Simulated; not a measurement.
## Notes on La$_{2}$PBr$_{5}$

```yaml
crystal:
  lattice:
    - [7.91483, 0.07454, -0.07235]
    - [-3.89286, 6.82549, 0.07011]
    - [-0.04099, 0.02220, 4.49832]
  atoms:
    - { symbol: Br, position: [0.38633, 0.33470, 0.24517] }
    - { symbol: P, position: [0.09671, 0.39229, 0.74379] }
    - { symbol: Br, position: [0.71613, 0.09621, 0.24055] }
    - { symbol: Br, position: [0.61958, 0.71159, 0.74281] }
    - { symbol: Br, position: [0.89240, 0.60173, 0.22646] }
    - { symbol: Br, position: [0.29039, 0.90491, 0.73263] }
    - { symbol: La, position: [0.33470, 0.68015, 0.26087] }
    - { symbol: La, position: [0.67378, 0.34546, 0.73622] }
```

Level: PBE, no spin polarisation; 420 eV; 3×3×4 (shifted by 0.5, 0, 0 steps) mesh; fermi-dirac occupations (width 0.1037 eV); the program, fixed geometry.

Question: Is there a gap?

Answer: It is a metal on this mesh, though the bands barely overlap, with about 9.6 states/eV a cell as the mean within 0.25 eV of the Fermi level, mostly P p (66 %) and Br p (17 %).

Question: What do density and ELF say about some of the short contacts?

Answer: Br–La at 2.92 Å: least valence density 0.28 e/Å³ and ELF 0.24 there. P–La at 3.03 Å: least valence density 0.25 e/Å³ and ELF 0.33 there. Br–P at 3.37 Å: least valence density 0.11 e/Å³ and ELF 0.13 there. Both are smooth PAW fields, read partly inside the augmentation spheres.

Question: What does the stress say?

Answer: The pressure is 2.0 GPa (compression positive), so with the atoms held at these fractions the cell would first expand; the forces are large, so a full relaxation may end otherwise. The principal stresses 1.1, 2.1, 3.0 GPa differ, so its shape would change too.

Question: Give the Bader charges.

Answer: Bader charges in e: La +1.80 to +1.86, P -0.56, Br -0.64 to -0.60. In the mean La gives up most and Br takes most.

Question: Is it stable against the elements?

Answer: -1.40 eV an atom against the elements' usual phases (free molecules for gases, crystals otherwise, with no correction for O₂ or N₂), so it is bound against them; other compounds may still compete. Relaxing would lower it.

Origin: a cell with a point defect, so it need not be a known compound. Caveats: many states at the Fermi level without spin polarisation, so a magnetic state may lie lower; the Fermi level lies in a narrow band between gaps, which spin or distortion may split; the k mesh is coarse if the cell is a metal; f levels without a U or exact exchange are poorly placed.

Time and hardware: the run behind this (8 atoms in its input) took 48 s (wall time) on 2 threads (processor not recorded). The program was a development build.
